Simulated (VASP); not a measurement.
# Si (P6_3/mmc) in VASP: a series of runs

The runs below take Si through single point, with PBEsol.

Program: VASP 6.6.1. These are calculated values, not measurements. Logs are shortened: lines on timing, memory, paths and dates and some standing lists are left out, and cuts for length are marked.

## Step 1: The cell of the first run

Symmetry: P6_3/mmc, No. 194, hexagonal system. Conventional cell: a = 2.500 Å, b = 2.500 Å, c = 4.438 Å, α = 90.00°, β = 90.00°, γ = 120.00°. Within 3.3 Å of Si (site symmetry -6m2) lie 12 Si at 2.50 to 2.65 Å.

## Step 2: Single point, PBEsol

File INCAR:

```
SYSTEM = Si
  PREC = Accurate
  ENCUT = 500
  EDIFF = 1E-6
  ISMEAR = 0
  SIGMA = 0.1
  LREAL = .FALSE.
  LASPH = .TRUE.
  NELM = 120
  ALGO = Normal
  ISIF = 2
  LWAVE = .FALSE.
  LCHARG = .FALSE.
  GGA = PS
  NBANDS = 11
  GGA_COMPAT = .FALSE.
```

File KPOINTS:

```
regular mesh
0
G
  8 8 5
  0 0 0
```

File POSCAR:

```
Si
1.0
    2.5002660162      0.0000000000      0.0000000000
   -1.2501330081      2.1652938863      0.0000000000
    0.0000000000      0.0000000000      4.4379013748
Si
2
Direct
    0.3333333333      0.6666666667      0.2500000000
    0.6666666667      0.3333333333      0.7500000000
```

Potentials or basis: VASP PAW PBE potentials, release 64 (Si).

The run is started by

```sh
cat potpaw_PBE.64/Si/POTCAR > POTCAR
mpirun -np 1 vasp_std > vasp.out
```

OUTCAR:

```text
SYSTEM = Si
   PREC = Accurate
   ENCUT = 500
   EDIFF = 1E-6
   ISMEAR = 0
   LREAL = .FALSE.
   LASPH = .TRUE.
   NELM = 120
   ISIF = 2
   GGA = PS

 ion  position               nearest neighbor table
   1  0.333  0.667  0.250-   2 2.65   2 2.65   2 2.65   2 2.65   2 2.65   2 2.65
   2  0.667  0.333  0.750-   1 2.65   1 2.65   1 2.65   1 2.65   1 2.65   1 2.65

  LATTYP: Found a hexagonal cell.
 ALAT       =     2.5002660162
 C/A-ratio  =     1.7749716814

  Lattice vectors:

 A1 = (   2.5002660162,   0.0000000000,   0.0000000000)
 A2 = (  -1.2501330081,   2.1652938863,   0.0000000000)
 A3 = (   0.0000000000,   0.0000000000,   4.4379013748)

Analysis of symmetry for initial positions (statically):
=====================================================================
 Subroutine PRICEL returns:
 Original cell was already a primitive cell.

 Routine SETGRP: Setting up the symmetry group for a
 hexagonal supercell.

 Subroutine GETGRP returns: Found 24 space group operations
 (whereof 12 operations were pure point group operations)
 out of a pool of 24 trial point group operations.

The static configuration has the point symmetry D_3d.
 The point group associated with its full space group is D_6h.

Analysis of symmetry for dynamics (positions and initial velocities):
=====================================================================
 Subroutine PRICEL returns:
 Original cell was already a primitive cell.

 Routine SETGRP: Setting up the symmetry group for a
 hexagonal supercell.

 Subroutine GETGRP returns: Found 24 space group operations
 (whereof 12 operations were pure point group operations)
 out of a pool of 24 trial point group operations.

The dynamic configuration has the point symmetry D_3d.
 The point group associated with its full space group is D_6h.

 Subroutine INISYM returns: Found 24 space group operations
 (whereof 12 operations are pure point group operations),
 and found     1 'primitive' translations

----------------------------------------------------------------------------------------

                                     Primitive cell

  volume of cell :      24.0260

  direct lattice vectors                    reciprocal lattice vectors
     2.500266016  0.000000000  0.000000000     0.399957442  0.230915537  0.000000000
    -1.250133008  2.165293886  0.000000000     0.000000000  0.461831074  0.000000000
     0.000000000  0.000000000  4.437901375     0.000000000  0.000000000  0.225331731

  length of vectors
     2.500266016  2.500266016  4.437901375     0.461831074  0.461831074  0.225331731

  position of ions in fractional coordinates (direct lattice)
     0.333333333  0.666666667  0.250000000
     0.666666667  0.333333333  0.750000000

[... 82 lines left out ...]
   ISIF   =      2    stress and relaxation
   ISYM   =      2    0-nonsym 1-usesym 2-fastsym
   POTIM  = 0.5000    time-step for ionic-motion
   TEBEG  =    0.0;   TEEND  =   0.0 temperature during run
   PSTRESS=    0.0 pullay stress
   NELECT =       8.0000    total number of electrons
   NUPDOWN=      -1.0000    fix difference up-down
   EMIN   =  10.00;   EMAX   =-10.00  energy-range for DOS
   EFERMI =   0.00;   METHOD = LEGACY
   ISMEAR =     0;   SIGMA  =   0.10  broadening in eV -4-tet -1-fermi 0-gaus
   EFERMI_NEDOS =   21; number of points for ismear=-14 and -15
   IALGO  =     38    algorithm
   IMIX   =      4    mixing-type and parameters
     AMIX     =   0.40;   BMIX     =  1.00
     AMIX_MAG =   1.60;   BMIX_MAG =  1.00
  volume/ion in A,a.u.               =      12.01        81.07
  Fermi-wavevector in a.u.,A,eV,Ry     =   1.134692  2.144257 17.517848  1.287526
  Thomas-Fermi vector in A             =   2.271396
   LORBIT       =      0    0 simple, 1 ext, 2 COOP (PROOUT), +10 PAW based schemes
   GGA     = PS    functional components
   LHFCALC =     F    Hartree Fock is set to
   AEXX    =    0.0000 exact exchange contribution
   IVDW    =     0    specifies the selected vdW correction
   LEPSILON=     F    determine dielectric tensor
   LRPA    =     F    only Hartree local field effects (RPA)
 non-spin polarized calculation
 Gauss-broadening in eV      SIGMA  =   0.10
  energy-cutoff  :      500.00
  volume of cell :       24.03
 maximum number of plane-waves:       628
   NGX =  9   NGY =  9   NGZ = 17

 number of electron       8.0000000 magnetization

 Free energy of the ion-electron system (eV)
  ---------------------------------------------------
  ext. energy  EPLUGINS =         0.00000000
  ---------------------------------------------------
  free energy    TOTEN  =       -10.55205668 eV

  energy without entropy =      -10.54650000  energy(sigma->0) =      -10.54927834

 E-fermi :  12.7589     XC(G=0): -12.0037

 val. band max:       12.7295660762   @ k =   0.3750   0.1250   0.2000
 cond. band min:      12.8372982014   @ k =   0.3750   0.0000   0.2000
 fundamental gap:      0.1077321252
 Fermi energy:        12.7588904766

 k-point     1 :       0.0000    0.0000    0.0000
  band No.  band energies     occupation
      1      -3.5356      2.00000
      2       3.2952      2.00000
      3       4.1241      2.00000
      4      23.2046      0.00000
      5      23.6844      0.00000
      6      24.0603      0.00000
      7      24.0603      0.00000
      8      24.6544      0.00000
      9      24.6544      0.00000
     10      28.5505      0.00000
     11      28.9956      0.00000
[... 309 lines left out ...]
 k-point    24 :       0.3750    0.0000    0.4000
  band No.  band energies     occupation
      1       1.9175      2.00000
      2       3.3340      2.00000
      3       9.3542      2.00000
      4      10.6839      2.00000
      5      14.5754      0.00000
      6      18.2520      0.00000
      7      19.1740      0.00000
      8      20.4112      0.00000
      9      20.7315      0.00000
     10      21.8118      0.00000
     11      24.1498      0.00000

 [... further k-points ...]
[... 5 lines left out ...]
  --------------------------------------------------------------------------------------
  -------------------------------------------------------------------------------------
  Total        3.0340509      3.0340509      3.0304378      0.0000000     -0.0000000     -0.0000000
  in kB      202.3264811    202.3264812    202.0855449      0.0000000     -0.0000000     -0.0000000
  external PRESSURE =     202.2461691 kB  Pullay stress =       0.0000000 kB

 VOLUME and BASIS-vectors are now :
 -----------------------------------------------------------------------------
  energy-cutoff  :      500.00
  volume of cell :       24.03
      direct lattice vectors                 reciprocal lattice vectors
     2.500266016  0.000000000  0.000000000     0.399957442  0.230915537  0.000000000
    -1.250133008  2.165293886  0.000000000     0.000000000  0.461831074  0.000000000
     0.000000000  0.000000000  4.437901375     0.000000000  0.000000000  0.225331731

 POSITION                                       TOTAL-FORCE (eV/Angst)
 -----------------------------------------------------------------------------------
     -0.00000      1.44353      1.10948        -0.000000      0.000000      0.000000
      1.25013      0.72176      3.32843         0.000000      0.000000      0.000000
 -----------------------------------------------------------------------------------
    total drift:                                0.000000     -0.000000     -0.000000

  FREE ENERGIE OF THE ION-ELECTRON SYSTEM (eV)
  ---------------------------------------------------
  free  energy   TOTEN  =       -10.5520566791 eV

  energy  without entropy=      -10.5465000016  energy(sigma->0) =      -10.54927834
```

OSZICAR:

```text
N       E                     dE             d eps       ncg     rms          rms(c)
DAV:   1     0.533875927731E+01    0.53388E+01   -0.35082E+03   660   0.611E+02
DAV:   2    -0.102465283543E+02   -0.15585E+02   -0.15028E+02   886   0.868E+01
DAV:   3    -0.106236135941E+02   -0.37709E+00   -0.37608E+00   889   0.109E+01
DAV:   4    -0.106247430286E+02   -0.11294E-02   -0.11294E-02   794   0.726E-01
DAV:   5    -0.106247461208E+02   -0.30922E-05   -0.30923E-05   870   0.356E-02    0.564E+00
DAV:   6    -0.105783280145E+02    0.46418E-01   -0.10349E-02   735   0.493E-01    0.313E+00
DAV:   7    -0.105522928472E+02    0.26035E-01   -0.19345E-02   773   0.676E-01    0.185E-01
DAV:   8    -0.105520613704E+02    0.23148E-03   -0.28564E-04   884   0.112E-01    0.202E-02
DAV:   9    -0.105520575186E+02    0.38517E-05   -0.60222E-06   833   0.146E-02    0.487E-03
DAV:  10    -0.105520566791E+02    0.83949E-06   -0.73470E-07   524   0.437E-03
   1 F= -.10552057E+02 E0= -.10549278E+02  d E =-.555668E-02
```

stdout:

```text
POSCAR found type information on POSCAR Si
 POSCAR found :  1 types and       2 ions
 scaLAPACK will be used
 -----------------------------------------------------------------------------
|                                                                             |
|                                                                             |
|     You enforced a specific xc type in the INCAR file but a different       |
|     I HOPE YOU KNOW WHAT YOU ARE DOING!                                     |
|                                                                             |
 -----------------------------------------------------------------------------

 LDA part: xc-table for (Slater+PW92), standard interpolation
 POSCAR, INCAR and KPOINTS ok, starting setup
 FFT: planning ... GRIDC
 FFT: planning ... GRID_SOFT
 FFT: planning ... GRID
 WAVECAR not read
 entering main loop
```

It took 2.3 s on 1 thread of Intel Xeon 6975P-C (Granite Rapids), shared host; peak memory 0.12 GiB.

What came out:

- Free energy: -10.5521 eV
- Pressure: 20.2 GPa
- Band gap on the k mesh: zero (band 4 reaches 23.20 eV, above the bottom of band 5 at 10.18 eV)

Caveat: the k points lie up to 0.36 Å⁻¹ apart; the PAW data sets were made with another functional, which shifts forces and pressure a little.

## Step 3: Single point, PBEsol

This run uses another cell than the first one, of 12.91 Å³/atom, 1.074 times its volume.

File INCAR:

```
PREC = Accurate ; ENCUT = 500
EDIFF = 1E-6 ; ISMEAR = 0
SIGMA = 0.1 ; LREAL = F
LASPH = T ; NELM = 120
ALGO = Normal ; ISIF = 2
LWAVE = F ; LCHARG = F
GGA = PS ; NBANDS = 11
GGA_COMPAT = F
```

File KPOINTS:

```
regular mesh
0
Gamma
  8 8 5
```

File POSCAR:

```
Si
1.0
    2.5564111550      0.0000000000      0.0000000000
   -1.2782055775      2.2139170028      0.0000000000
    0.0000000000      0.0000000000      4.5612457942
Si
2
Direct
    0.3333333333      0.6666666667      0.2500000000
    0.6666666667      0.3333333333      0.7500000000
```

Potentials or basis: VASP PAW PBE potentials, release 64 (Si).

The run is started by

```sh
cat potpaw_PBE.64/Si/POTCAR > POTCAR
mpirun -np 1 vasp_std > vasp.out
```

Wall time 3 s (1 thread of Intel Xeon 6975P-C (Granite Rapids), shared host); peak memory 0.13 GiB.

Results (log left out):

| Quantity | Value |
| --- | --- |
| Free energy | -10.7173 eV |
| Pressure | 10.2 GPa |
| Band gap on the k mesh | zero (band 4 reaches 21.70 eV, above the bottom of band 5 at 8.99 eV) |

Levels at points of the mesh, in eV from the Fermi level:
```
           k point  band 2  band 3  band 4  band 5  band 6  band 7
(0.00, 0.00, 0.00)   -9.25   -8.12   10.00   10.13   10.72   10.72
(0.50, 0.00, 0.00)   -8.15   -2.49   -1.74   -1.73   -0.36    4.76
```

Caveat: the PAW data sets were made with another functional, which shifts forces and pressure a little.
